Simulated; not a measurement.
Level of theory: DFT PBE, scalar-relativistic, plane waves, PAW. Settings: cutoff 420 eV, Γ-centred meshes spaced at most about 0.3 Å⁻¹ (2π included), Gaussian smearing. No spin polarisation.

Temperature and zero-point effects are left out.

Compare these two cells of MgZn3Se3S, each relaxed at this level.

A.

```
Mg Zn Se S
1.0
     4.04921    0.00000    0.00000
    -2.02460    3.50672    0.00000
     0.00000    0.00000   13.23592
Mg Zn Se S
1 3 3 1
Cartesian
  0.0000 0.0000 3.1835
  0.0000 0.0000 9.9587
  2.0246 1.1689 0.0566
  2.0246 1.1689 6.6405
  2.0246 1.1689 9.1304
  0.0000 0.0000 12.4508
  0.0000 0.0000 5.7971
  2.0246 1.1689 2.4172
```

B.

```
Mg Zn Se S
1.0
     4.04259    2.33399    3.31607
    -4.04259    2.33399    3.31607
     0.00000   -4.66799    3.31607
Mg Zn Se S
1 3 3 1
Direct
  0.99089 0.99089 0.99089
  0.99460 0.50620 0.50620
  0.50620 0.50620 0.99460
  0.50620 0.99460 0.50620
  0.74637 0.25636 0.25636
  0.25636 0.25636 0.74637
  0.25636 0.74637 0.25636
  0.74303 0.74303 0.74303
```

Question: Which would you expect to be lower, and how large is the difference?

Answer: A is lower, by 21 meV/atom. A has space group P3m1 (No. 156), 23.5 Å³/atom and a gap of 1.50 eV on its mesh; B has space group R3m (No. 160), 23.5 Å³/atom and a gap of 1.56 eV. Counting S or Se atoms around Mg and Zn (for each partner element, those within 1.25 times its shortest distance or 1.15 times the sum of covalent radii, where it is the nearest in units of that sum or under 1.3), A and B both have Mg 4, Zn 4. Both come from invented guesses.

Kohn–Sham gaps at this level usually fall short of measured ones. Cells relaxed within their symmetry can be saddle points.
